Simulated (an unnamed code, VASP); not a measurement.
Si2Ge in VASP and in the unnamed code

```
CELL_PARAMETERS angstrom
3.97317 0.00000 0.00000
-1.98658 3.44086 0.00000
0.00000 0.00000 15.00000
ATOMIC_POSITIONS crystal
Si 0.33333 0.66667 0.47493
Si 0.66667 0.33333 0.47493
Ge 0.00000 0.00000 0.52507
```

Change from the starting cell: species swapped into a sheet of the MB2-top type.

Alike in both runs: task single point; functional PBE; k mesh 6 × 6 × 1; occupations gaussian, width 0.1 eV; no spin polarisation.

```csv
,VASP,unnamed code
version,VASP 6.6.1,unnamed code
potentials or method,"VASP PAW PBE potentials, release 64 (Si, Ge_d)","scalar-relativistic, plane waves, PAW"
plane-wave cutoff (eV),520,420
valence electrons in the cell,22,22
```

```csv
,VASP,unnamed code,unnamed code less VASP
gap on the k mesh at the Fermi level (eV),0.23,0.22,-0.005
least direct gap on the mesh (eV),0.95,0.95,+0.002
rms of the force components (eV/Å),0.607,0.610,+0.0030
```

Atom by atom the forces differ by 0.003 eV/Å (rms over components). The unnamed code warned: «slab_cell_height_set».

Time and hardware:

|  | VASP | unnamed code |
| --- | --- | --- |
| wall time | not given | 5.9 s |
| run on | 1 core | 1 thread |
| processor | Intel Xeon Platinum 8259CL (Skylake/Cascade Lake) | Arm Neoverse V1 |
| launch command | `mpirun -np 1 vasp_std > vasp.out` | `dft run input.yaml --threads 1 --pin off --max-ram 2048MiB --backend cpu --events-out ev --progress --plain --runs-dir out` |

Each time is that of a single run on a shared host, so it is rough. A time includes anything else that the run computed. The unnamed code was a development build.
